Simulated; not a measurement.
## BSe (GaSe-type monolayer) from LDA to hybrids

All numbers come from an electronic-structure code. The calculation is non-magnetic, and the structure need not be a phase that has been made.

BSe (GaSe-type monolayer), relaxed with r2SCAN. In-plane lattice: a = 3.243 Å, b = 3.243 Å, γ = 120.0°; thickness between the outer nuclei 3.58 Å. B is surrounded by 1 B at 1.71 Å and 3 Se at 2.09 Å; Se is surrounded by 3 B at 2.09 Å.

```cif
data_structure
_symmetry_space_group_name_H-M 'P 1'
_symmetry_Int_Tables_number 1
_cell_length_a 3.2431
_cell_length_b 3.2431
_cell_length_c 30.5101
_cell_angle_alpha 90.000
_cell_angle_beta 90.000
_cell_angle_gamma 120.000
_cell_volume 277.90
loop_
_atom_site_label
_atom_site_type_symbol
_atom_site_fract_x
_atom_site_fract_y
_atom_site_fract_z
_atom_site_occupancy
B1 B 0.33333 0.66667 0.38857 1
B2 B 0.33333 0.66667 0.33250 1
Se1 Se 0.66667 0.33333 0.41924 1
Se2 Se 0.66667 0.33333 0.30183 1
```
Periodic in the plane only; c spans the vacuum.

Relaxed lattice by functional, symmetry kept:
```tsv
functional	k mesh	a (Å)	thickness (Å)
PBE	12×12×1	3.254	3.60
r2SCAN	12×12×1	3.243	3.58
PBEsol	12×12×1	3.220	3.58
LDA	12×12×1	3.195	3.56
HSE06	6×6×1	3.232	3.56
```

Band edges at fixed r2SCAN geometry:
```json
{"level": "LDA", "k mesh": "12×12×1", "gap (eV)": "2.58", "kind": "indirect", "edges": "Γ → M", "least direct gap (eV)": "3.13"}
{"level": "PBE", "k mesh": "12×12×1", "gap (eV)": "2.66", "kind": "indirect", "edges": "Γ → M", "least direct gap (eV)": "3.22"}
{"level": "PBE+SOC", "k mesh": "12×12×1", "gap (eV)": "2.52", "kind": "indirect", "edges": "Γ → M", "least direct gap (eV)": "3.21"}
{"level": "r2SCAN", "k mesh": "12×12×1", "gap (eV)": "2.99", "kind": "indirect", "edges": "Γ → Γ–M (0.83)", "least direct gap (eV)": "3.59"}
{"level": "HSE06", "k mesh": "6×6×1", "gap (eV)": "3.48", "kind": "indirect", "edges": "Γ → M", "least direct gap (eV)": "4.25"}
{"level": "HSE06+SOC", "k mesh": "6×6×1", "gap (eV)": "3.33", "kind": "indirect", "edges": "Γ → M", "least direct gap (eV)": "4.23"}
{"level": "PBE0", "k mesh": "6×6×1", "gap (eV)": "4.18", "kind": "indirect", "edges": "Γ → Γ–M (0.67)", "least direct gap (eV)": "4.97"}
```
PBE: smearing of 0.02 eV; the others have fixed occupations.
Wave cutoffs: 420 eV, 500 eV (r2SCAN). Set aside, since their points miss a band edge that the other levels read or their mesh is too coarse: LC-ωPBE, Hartree-Fock.

The HSE06 gap is indirect, 3.48 eV (Γ to M), below the direct gap of 4.25 eV at Γ–M (0.40 of the way from Γ). Spin-orbit coupling changes the PBE gap by -0.14 eV, to 2.52 eV. Spin-orbit coupling changes the HSE06 gap by -0.15 eV, to 3.33 eV.

r2SCAN covers 40 % of the step from PBE to HSE06. For gaps to 0.1 eV, spin-orbit coupling (up to 0.15 eV here) has to be included. All these functionals give a gap of the same kind, indirect.

Only the levels marked +SOC include spin-orbit coupling.

The meshes of the hybrids are coarse, so their gaps aren't converged to the digits shown.

Run times: 12 timed runs behind this (inputs of 4 atoms) took 5.5 to 67 s of wall time each (median 18 s), on 2 threads of AMD EPYC 7R13 (Zen 3), plus one NVIDIA H100 GPU for 9 of the runs. Of these: LDA single point, 6 s on 2 threads; PBEsol relaxation, 10 s on one NVIDIA H100 GPU, with 2 threads; LDA relaxation, 12 s on one NVIDIA H100 GPU, with 2 threads; PBE0 single point, 24 s on one NVIDIA H100 GPU, with 2 threads; r2SCAN relaxation, 29 s on one NVIDIA H100 GPU, with 2 threads; HSE06 relaxation, 67 s on one NVIDIA H100 GPU, with 2 threads. The times give a sense of scale, and aren't a controlled comparison. The hosts were shared with other jobs. The program was a development build.
